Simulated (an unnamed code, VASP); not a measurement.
## Nb in VASP and in the unnamed code

The input INCAR:

```
PREC = Accurate
ENCUT = 600
EDIFF = 1E-7
ISMEAR = -1
SIGMA = 0.1
LREAL = F
LASPH = T
NELM = 80
ALGO = Normal
ISIF = 3
LWAVE = F
LCHARG = F
GGA = PS
IBRION = 2
NSW = 80
EDIFFG = -0.01
```

The input KPOINTS:

```
Automatic mesh
0
Gamma
  13 13 13
```

File POSCAR:

```
Nb
1.0
    0.0000000000      2.0791217165      2.0791217165
    2.0791217165      0.0000000000      2.0791217165
    2.0791217165      2.0791217165      0.0000000000
Nb
1
Direct
    0.0000000000      0.0000000000      0.0000000000
```

Input for the unnamed code:

```yaml
crystal:
  lattice:
    - [0.0, 2.0791217165, 2.0791217165]
    - [2.0791217165, 0.0, 2.0791217165]
    - [2.0791217165, 2.0791217165, 0.0]
  atoms:
    - { symbol: Nb, position: [0.0, 0.0, 0.0] }
hamiltonian:
  xc: pbesol
  pseudopotentials:
    kind: paw
    paw:
      Nb: "pseudopotentials/Nb.paw"
basis:
  ecutwfc: 420
  fft_grid_basis: typed
kpoints:
  mp_grid: { grid: [13, 13, 13], shift: [0, 0, 0] }
magnetization:
  spin_polarized: false
scf:
  occupations: { method: fermi_dirac, width: 0.1 }
relax:
  max_steps: 60
  f_tol: 0.01
  cell: {}
```

The cell was built by a generator and needn't be a form met in nature.

Alike in both runs: task relaxation of cell and atoms; functional PBEsol; k mesh 13 × 13 × 13; occupations fermi-dirac, width 0.1 eV; no spin polarisation.

```csv
,VASP,unnamed code
version,VASP 6.6.1,unnamed code
potentials or method,"VASP PAW PBE potentials, release 64 (Nb_sv)","plane waves (420 eV) with PAW, scalar-relativistic"
plane-wave cutoff (eV),600,420
valence electrons in the cell,13,13
```

```csv
,VASP,unnamed code,unnamed code less VASP
relaxed volume (Å³/atom),18.14,18.17,+0.027
relaxed cell length with the largest relative difference (Å),2.949,2.951,+0.0015
energy change over the relaxation (meV/atom),-1,-1,-0.3
```

The unnamed code warned: «pseudo_functional_mismatch».

Caveats: the PAW data sets were made with another functional, which shifts forces and pressure a little (VASP).
